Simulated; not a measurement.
Computed with an electronic-structure code, DFT PBE, scalar-relativistic, plane waves, PAW. Settings: cutoff 420 eV, Γ-centred meshes spaced at most about 0.3 Å⁻¹, and about 0.25 Å⁻¹ or finer for metals (2π included), Gaussian smearing. No spin polarisation.

Each guess is relaxed in cell and atoms at zero pressure, on a coarse mesh first where it starts far from rest and then on a converged one. The steps can't lower the symmetry of the start, but it can rise. Energies are static (0 K, no zero-point motion).

Two unrelaxed guesses for Sc2AlP3:

A.

```
CELL_PARAMETERS angstrom
2.50913 -5.30851 0.00000
2.50913 5.30851 0.00000
0.00000 0.00000 3.95143
ATOMIC_POSITIONS crystal
Sc 0.65497 0.34503 0.50000
Sc 0.34503 0.65497 0.50000
Al 0.00000 0.00000 0.00000
P 0.14539 0.85461 0.50000
P 0.85461 0.14539 0.50000
P 0.50000 0.50000 0.00000
```

B.

```
CELL_PARAMETERS angstrom
4.97388 0.00000 0.00000
0.00000 4.97388 0.00000
0.00000 0.00000 5.07495
ATOMIC_POSITIONS crystal
Sc 0.50000 0.00000 0.26901
Sc 0.00000 0.50000 0.26901
Al 0.00000 0.00000 0.10672
P 0.50000 0.00000 0.71971
P 0.00000 0.50000 0.71971
P 0.00000 0.00000 0.70375
```

Question: Where do they end, and which end is lower?

Answer: A ends lower, by 0.48 eV/atom. A: Cmmm at 17.5 Å³/atom → Cmmm at 20.3 Å³/atom; B: P4mm at 20.9 Å³/atom → P4mm at 22.5 Å³/atom. Counting P atoms around Al and Sc (those within 1.25 times the shortest such distance or 1.15 times the sum of covalent radii), the end of A has Sc 5, Al 6 and the end of B has Sc 4, Al 6. End of A. Conventional cell: a = 5.234 Å, b = 12.091 Å, c = 3.844 Å. Sc is surrounded by 5 P at 2.58–2.62 Å; Al is surrounded by 6 P at 2.56–2.62 Å; P on a site of symmetry m2m is surrounded by 2 Al at 2.56 Å and 3 Sc at 2.58–2.62 Å; 1 more site not described. End of B. Conventional cell: a = 5.106 Å, c = 5.172 Å. Around Sc lie 4 P at 2.56–2.61 Å; Al is surrounded by 6 P at 2.55–2.63 Å; P on a site of symmetry 2mm has 2 Al at 2.56 Å and 2 Sc at 2.57–2.61 Å; 1 more site not described.

Ends held by symmetry can be saddle points.
